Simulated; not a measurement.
Relaxed sheet of TiTe2 (a trial structure of the 1T type):

```
CELL_PARAMETERS angstrom
3.67982 0.00000 0.00000
-1.83991 3.18682 0.00000
0.00000 0.00000 32.00000
ATOMIC_POSITIONS crystal
Ti 0.00000 0.00000 0.50000
Te 0.33333 0.66667 0.55506
Te 0.66667 0.33333 0.44494
```

Method: DFT PBE+D3(BJ), scalar-relativistic, plane waves, PAW. Cutoff 420 eV; k points 15×15×1 on the computed 3-atom cell (Γ-centred); Gaussian smearing, width 0.10 eV; no spin polarisation. The sheet is isolated along c (Coulomb cut-off).

Atoms relax at each strain; stress is positive in compression. Unstrained: gap none (metal or semimetal), thickness 3.524 Å.

**Question.** How does it respond to biaxial strain of -4, -2, +2, +4, +7 %?

**Answer.**
```json
{"strain (%)": "-4", "ΔE (meV/cell)": "77.5", "σxx (N/m)": "2.86", "σyy (N/m)": "2.86", "gap": "none (metal or semimetal)", "thickness (Å)": "3.656"}
{"strain (%)": "-2", "ΔE (meV/cell)": "18.2", "σxx (N/m)": "1.32", "σyy (N/m)": "1.32", "gap": "none (metal or semimetal)", "thickness (Å)": "3.589"}
{"strain (%)": "+2", "ΔE (meV/cell)": "17.3", "σxx (N/m)": "-1.14", "σyy (N/m)": "-1.14", "gap": "none (metal or semimetal)", "thickness (Å)": "3.459"}
{"strain (%)": "+4", "ΔE (meV/cell)": "66.6", "σxx (N/m)": "-2.09", "σyy (N/m)": "-2.09", "gap": "none (metal or semimetal)", "thickness (Å)": "3.393"}
{"strain (%)": "+7", "ΔE (meV/cell)": "191.1", "σxx (N/m)": "-3.24", "σyy (N/m)": "-3.24", "gap": "none (metal or semimetal)", "thickness (Å)": "3.293"}
```

Spin-orbit coupling is left out, which matters for the bands of heavy elements.

Wall time of the runs with 3 atoms in the input, where recorded: PBE+D3(BJ) relaxation (5 runs), 58 to 73 s each; PBE+D3(BJ) cell relaxation, 72 s. They ran on one thread (processor not recorded). The times give a sense of scale, and aren't a controlled comparison. The program was a development build.
